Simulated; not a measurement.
CdTe with a Te vacancy: Gradients around a point defect

Defect: a Te vacancy, cell charge +2, 53 atoms; a supercell of CdTe (zinc blende type, F-43m) built from an entry of the Crystallography Open Database (COD), with the ions relaxed around the defect (PBE).

Space group F-43m (No. 216); a = 19.2300 Å.

| site | Wyckoff | site symmetry | x | y | z |
| --- | --- | --- | --- | --- | --- |
| Cd1 | 16e | .3m | 0.4010 | 0.0990 | 0.4010 |
| Cd3 | 24g | 2.mm | 0.7500 | 0.0818 | 0.7500 |
| Cd5 | 48h | ..m | 0.7539 | 0.9178 | 0.5822 |
| Cd14 | 4d | -43m | 0.7500 | 0.7500 | 0.7500 |
| Cd18 | 16e | .3m | 0.0851 | 0.5851 | 0.9149 |
| Te28 | 48h | ..m | 0.6671 | 0.9959 | 0.6671 |
| Te31 | 16e | .3m | 0.8329 | 0.8329 | 0.6671 |
| Te35 | 16e | .3m | 0.1677 | 0.6677 | 0.8323 |
| Te41 | 24f | 2.mm | 0.0000 | 0.6641 | 0.0000 |

One atom of each set is listed; the run and its k-mesh use a cell of 53 atoms with edges of 13.60, 13.60, 13.60 Å.

The vacancy sits at fractional position (0.5000, 0.0000, 0.5000).

All values are calculated (DFT, r2SCAN, plane waves and PAW, scalar-relativistic, 500 eV cutoff, Γ-centred 2×2×2 k-points, Fermi–Dirac smearing 0.01 eV, cell charge +2), not measured.

V_zz is the principal component of the electric field gradient with the largest magnitude, and η = (V_xx − V_yy)/V_zz.

Problem. List the sites by distance from the defect with their parameters.

Solution. The run is not spin-polarised.

```json
{"site": "Cd1", "atoms alike": "4", "distance (Å)": "3.30", "V_zz (10²¹ V/m²)": "25.9", "η": "0.00"}
{"site": "Te28", "atoms alike": "12", "distance (Å)": "4.54", "V_zz (10²¹ V/m²)": "7.50", "η": "0.33"}
{"site": "Cd5", "atoms alike": "12", "distance (Å)": "5.37", "V_zz (10²¹ V/m²)": "-2.70", "η": "0.80"}
{"site": "Te41", "atoms alike": "6", "distance (Å)": "6.46", "V_zz (10²¹ V/m²)": "2.32", "η": "0.53"}
{"site": "Cd3", "atoms alike": "6", "distance (Å)": "6.98", "V_zz (10²¹ V/m²)": "0.91", "η": "0.69"}
{"site": "Te31", "atoms alike": "4", "distance (Å)": "7.85", "V_zz (10²¹ V/m²)": "0.19", "η": "0.00"}
{"site": "Te35", "atoms alike": "4", "distance (Å)": "7.85", "V_zz (10²¹ V/m²)": "-1.14", "η": "0.00"}
{"site": "Cd18", "atoms alike": "4", "distance (Å)": "8.31", "V_zz (10²¹ V/m²)": "-1.81", "η": "0.00"}
{"site": "Cd14", "atoms alike": "1", "distance (Å)": "8.33", "V_zz (10²¹ V/m²)": "0.00", "η": "–"}
```

In the pure host every site is cubic and has no gradient, so all of these come from the defect and its images.

The defect repeats with the cell of 53 atoms, so it feels its images. Cd3, Te31, Te35, Cd18 and Cd14 lie about as near to a second image as to the first, so V_zz and η there (zeros too) aren't those beside a lone defect. A uniform background compensates the cell's charge. Without spin–orbit coupling the gradients at and beside Te can be off by some per cent, at some sites by more.

Time and hardware: the run behind this (53 atoms in its input) needed 4.4 min of wall time on 4 threads of Arm Neoverse V2, with a peak memory of 9 GiB. Launch command: `dft run input.yaml --threads 4 --pin off --max-ram 10240MiB --backend cpu --events-out ev --progress --plain --runs-dir out`. The machine was shared with other jobs. The program was a development build.
